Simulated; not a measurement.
Level of theory: DFT PBE, scalar-relativistic, plane waves, PAW. Cutoff 420 eV, Γ-centred meshes of about 0.25 Å⁻¹ or finer for metals and 0.3 Å⁻¹ for insulators (2π included), Gaussian smearing. No spin polarisation.

Relaxed forms of KNaHCl:

Cell 1. Space group P4/nmm (No. 129), tetragonal, a = 5.547 Å, c = 6.481 Å. K has 4 H at 2.81 Å, 2 Cl at 3.24 Å and 4 Na at 3.87 Å; around Na lie 1 H at 2.23 Å, 4 Cl at 2.83 Å and 4 K at 3.87 Å; H has 1 Na at 2.23 Å and 4 K at 2.81 Å; Cl is surrounded by 4 Na at 2.83 Å and 2 K at 3.24 Å.

Cell 2. Space group Pmmn (No. 59), orthorhombic, a = 4.046 Å, b = 5.680 Å, c = 8.156 Å. K is surrounded by 4 H at 2.85–2.87 Å, 2 Cl at 3.05 Å, 5 Na at 3.86–4.06 Å, 6 K at 3.92–4.05 Å and 1 Na at 4.29 Å; around Na lie 2 H at 2.73 Å, 4 Cl at 2.85 Å, 5 K at 3.86–4.06 Å, 6 Na at 4.05–4.13 Å and 1 K at 4.29 Å; around H lie 2 Na at 2.73 Å and 4 K at 2.85–2.87 Å; Cl has 4 Na at 2.85 Å and 2 K at 3.05 Å.

Cell 3. Space group Pmmn (No. 59), orthorhombic, a = 4.147 Å, b = 4.727 Å, c = 9.838 Å. K is surrounded by 5 Cl at 3.15–3.19 Å, 2 H at 3.42 Å and 1 Na at 3.86 Å; around Na lie 4 H at 2.37 Å, 1 Cl at 2.79 Å, 4 Na at 3.38 Å and 1 K at 3.86 Å; H is surrounded by 4 Na at 2.37 Å, 4 H at 3.31 Å and 2 K at 3.42 Å; Cl is surrounded by 1 Na at 2.79 Å and 5 K at 3.15–3.19 Å.

Their energies and Kohn–Sham gaps, in order of energy:

```csv
row,ΔE (meV/atom),gap on mesh (eV)
a,0,3.07
b,23,3.46
c,40,4.05
```

**Question.** Which row belongs to which cell?

**Answer.** Row a is cell 3, row b is cell 1, row c is cell 2. Counting Cl or H atoms around K and Na (for each partner element, those within 1.25 times its shortest distance or 1.15 times the sum of covalent radii, where it is the nearest in units of that sum or under 1.3; a plus sign parts groups by distance over the sum of covalent radii): cell 1 (P4/nmm, 24.9 Å³/atom) has K 2+4, Na 5; cell 2 (Pmmn, 23.4 Å³/atom) has K 2+4, Na 4; cell 3 (Pmmn, 24.1 Å³/atom) has K 5, Na 1+4.

Gaps are read on each cell's k mesh and can be smaller between its points; Kohn–Sham gaps at this level usually fall short of measured ones. With hydrogen, zero-point motion can shift such differences by 10 meV/atom or more. With atoms moved at random, cell 3 came back, yet its phonons dip to 18i cm⁻¹, so its stability is open. With atoms moved at random, cell 1 came back. Cell 2 had no clear such test and can be a saddle point.

Wall-clock times, where recorded: PBE cell relaxation (3 runs, 8 atoms), 34 to 60 s each on one thread; PBE phonon run, 13 min on 3 threads. They ran on Arm Neoverse V1. Launch command of the longest: `dft run input.yaml --threads 3 --pin off --max-ram 7680MiB --backend cpu --events-out ev --progress --plain --runs-dir out`. This isn't a like-for-like benchmark. The hosts were shared, and the program was a development build.
